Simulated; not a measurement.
YSb, LaSb, LuSb: one prototype (NiAs type), with Y, La, Lu on the same site. Each was relaxed with r2SCAN, and the gaps are read on those cells (d direct, i indirect). All cells are spin-unpolarised, without nuclear motion, and some may be hypothetical.

| compound | a (Å) | c (Å) | gap, PBE (eV) | gap, r2SCAN (eV) |
| --- | --- | --- | --- | --- |
| LaSb | 4.581 | 8.031 | none (overlap 0.27) | none (overlap 0.05) |
| LuSb | 4.293 | 7.216 | none (overlap 1.17) | none (overlap 0.92) |

Q: Fill in the row for YSb.

A:
```csv
compound,a (Å),c (Å),"gap, PBE (eV)","gap, r2SCAN (eV)"
YSb,4.366,7.473,none (overlap 1.01),none (overlap 0.74)
```
Y has 6 Sb at 3.14 Å; Sb has 6 Y at 3.14 Å.

Spin-orbit coupling is left out, which matters wherever the heavy atoms make up the band edges.

Overlapping bands make a metal at that level, for which these meshes are coarse; small forces, stresses and energy differences are uncertain.

Timing: 12 timed runs behind this (inputs of 4 atoms) took 23 to 73 s of wall time each (median 53 s), on 2 threads of Arm Neoverse N1 (where recorded). Some hosts were shared with other jobs. The program was a development build.
